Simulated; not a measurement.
Runs of the program on CrF2. Symmetry: P-3m1, No. 164, trigonal system. The conventional cell has a = 3.036 Å, b = 3.036 Å, c = 4.898 Å, α = 90.00°, β = 90.00°, γ = 120.00°. Cr (site symmetry -3m) has 6 F at 2.14 Å as nearest neighbours. F (site symmetry 3m) is surrounded by 3 Cr at 2.14 Å. Measurements of this composition are mostly on another form, of space group No. 14.

| task | level | cell | points for each segment of the path | gap on the mesh (eV) | pressure (GPa) | moment (μB) | largest force (eV/Å) |
| --- | --- | --- | --- | --- | --- | --- | --- |
| relaxation of cell and atoms | revPBE+D3(BJ) | relaxed | - | none | 0.0 | 4.00 | - |
| band structure | RPBE | as given | 14 | none | 5.3 | 4.00 | (a) |
| band structure | LDA | as given | 14 | none | (b) | 4.00 | 1.58 |
| band structure | PBEsol | as given | 14 | none | -3.2 | 4.00 | 1.31 |

Alike in all rows: potentials or basis built-in PAW; spin collinear, ferromagnetic start; k mesh 7 × 7 × 5; cutoff (eV) 420; smearing fermi-dirac 0.05 eV.

**Question.** Estimate the missing entries.

**Answer.** (a) 0.87; (b) -8.2.

Caveats: a cell with one magnetic atom can't hold antiferromagnetic order, which such compounds often take; semilocal functionals often make such compounds metallic where correlation or magnetic order opens a gap, which also shifts bond lengths; the PAW data sets come from PBE, with cores solved anew for the run's functional, which leaves a small shift of forces and pressure; forces of over 1 eV/Å show positions far from the minimum, so gaps and moduli don't describe the material at rest (some runs); the plane-wave basis is chosen anew once the cell has moved, so the energies of steps on either side of that aren't comparable (some runs); pairwise dispersion overbinds metals, which lowers pressure and volume (some runs).

A gap of «none» marks a metal or a gap under the smearing width.

Runs at the PBE level aren't shown here.

Wall times with 3 atoms in the input: RPBE band structure, 3.6 s; PBEsol band structure, 3.7 s; LDA band structure, 4.5 s; revPBE+D3(BJ) cell relaxation, 21 s. They ran on 2 threads of Arm Neoverse V2. Launch command: `dft run input.yaml --threads 2 --pin off --max-ram 5632MiB --backend cpu --events-out ev --progress --plain --runs-dir out`. The times give a sense of scale, and aren't a controlled comparison. The hosts were shared, so the times are rough. The program was a development build.
